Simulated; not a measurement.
# BeSe: a single-point run

Wanted: a converged single-point run for BeSe, and a check of what comes out. The structure is shown as the input types it.

Method: density functional or hybrid calculation with the settings of its input, plane waves (as first typed).

3 further runs of the same task are left out: 3 that didn't finish.

## (1) Starting point

Symmetry: F-43m, No. 216, cubic system. Conventional cell: a = 5.162 Å, b = 5.162 Å, c = 5.162 Å, α = 90.00°, β = 90.00°, γ = 90.00°. Around Be (site symmetry -43m) lie 4 Se at 2.24 Å. Around Se (site symmetry -43m) lie 4 Be at 2.24 Å.

Structure file:

```
CELL_PARAMETERS angstrom
0.00000 2.58104 2.58104
2.58104 0.00000 2.58104
2.58104 2.58104 0.00000
ATOMIC_POSITIONS crystal
Be 0.00000 0.00000 0.00000
Se 0.25000 0.25000 0.25000
```

## (2) Running it

input.yaml reads:

```yaml
crystal:
  lattice:
    - [0.0, 2.5810353763, 2.5810353763]
    - [2.5810353763, 0.0, 2.5810353763]
    - [2.5810353763, 2.5810353763, 0.0]
  atoms:
    - { symbol: Be, position: [0.0, 0.0, 0.0] }
    - { symbol: Se, position: [0.25, 0.25, 0.25] }
kpoints:
  mp_grid: { grid: [6, 6, 6] }
hamiltonian:
  xc: r2scan
scf:
  occupations: { method: fixed }
  n_extra_bands: 4
  max_iter: 91
output:
  forces: true
  stress: true
  eigenvalues: true
basis:
  ecutrho_ratio: 2
```

Started as:

```sh
> dft run input.yaml --threads 4 --pin off --max-ram 3686MiB --backend cpu --events-out ev --progress --plain --runs-dir out
```

What happens when this is run?

The run converged and reported no error, with warnings (cutoff below recommended). Its log warns: «basis.ecutrho_ratio = 2 (ecutrho = 1000 eV) is below the records' recommended 2000 eV»

Look at the input: basis.ecutrho_ratio is 2. The density cutoff must be at least four times the energy cutoff of the waves.

Run again and compare: delete basis.ecutrho_ratio (the default then holds).

Of two timed runs behind this (inputs of 2 atoms), the shorter needed 0.89 s of wall time and the longer 1.2 s, on 4 threads (processor not recorded). Of these: r2SCAN single point, 1.2 s. The program was a development build.
